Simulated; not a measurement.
CdSiN₂ (ordering on zincblende) under strain

An ordered 4-atom cell of CdSiN₂ on the zincblende lattice (R3m), relaxed with r2SCAN in a plane-wave code. Space group R3m (No. 160), trigonal; conventional cell a = 3.128 Å, c = 17.175 Å, 12.13 Å³ an atom. Around Cd lie 4 N at 2.15–2.30 Å; around Si lie 4 N at 1.62–1.92 Å; around N lie 1 Si at 1.62 Å and 3 Cd at 2.15 Å; around N lie 3 Si at 1.92 Å and 1 Cd at 2.30 Å.

The axes x, y and z are those of this cell:
```yaml
crystal:
  lattice:
    - [1.56391, 0.90292, 5.72500]
    - [-1.56391, 0.90292, 5.72500]
    - [0.00000, -1.80584, 5.72500]
  atoms:
    - { symbol: Cd, position: [0.99670, 0.99670, 0.99670] }
    - { symbol: Si, position: [0.49231, 0.49231, 0.49231] }
    - { symbol: N, position: [0.39799, 0.39799, 0.39799] }
    - { symbol: N, position: [0.86299, 0.86299, 0.86299] }
```

Unstrained: With HSE06 the gap is 0.630 eV and direct, at Γ. Meshes: HSE06 6×6×6. Strains are changes of length per length, and xy shears are angles. After each strain the atoms were relaxed again with r2SCAN within the symmetry that the strain leaves, so tilts or polar shifts that break it weren't tested; points keep the names that they have in the unstrained zone. The cell comes from a prototype generator: it can be a known phase or a hypothetical one. Spin polarisation is off.

Changes of the least gap in eV (an overlap counts as a negative gap):
```tsv
strain	volume change (%)	space group	HSE06
uniaxial -1.0 % along x	-1.0	Cm	-0.008
xy shear, engineering strain (angle) +1.5 %	0.0	P1	-0.030
uniaxial -2.0 % along z	-2.0	R3m	+0.168
epitaxial +3.0 % in the xy plane, free normal strain -1.39 %	+4.6	R3m	-0.059
```

Uniaxial -1.0 % along x, other directions held. HSE06: the gap goes from 0.630 to 0.622 eV (-0.008 eV).

Xy shear, engineering strain (angle) +1.5 %. HSE06: the gap goes from 0.630 to 0.600 eV (-0.030 eV).

Uniaxial -2.0 % along z, other directions held. HSE06: the gap goes from 0.630 to 0.798 eV (+0.168 eV).

Epitaxial +3.0 % in the xy plane, free normal strain -1.39 %. HSE06: the gap goes from 0.630 to 0.571 eV (-0.059 eV).

The runs are scalar-relativistic, without spin-orbit coupling.

Run times: 5 timed runs behind this (HSE06 single point; inputs of 4 atoms) took 2.1 to 4.2 min of wall time each (median 2.2 min), on 2 threads of Arm Neoverse V2. Launch command: `dft run input.yaml --threads 2 --pin off --max-ram 2211MiB --backend cpu --events-out ev --progress --plain --runs-dir out`. The hosts were shared, and the program was a development build.
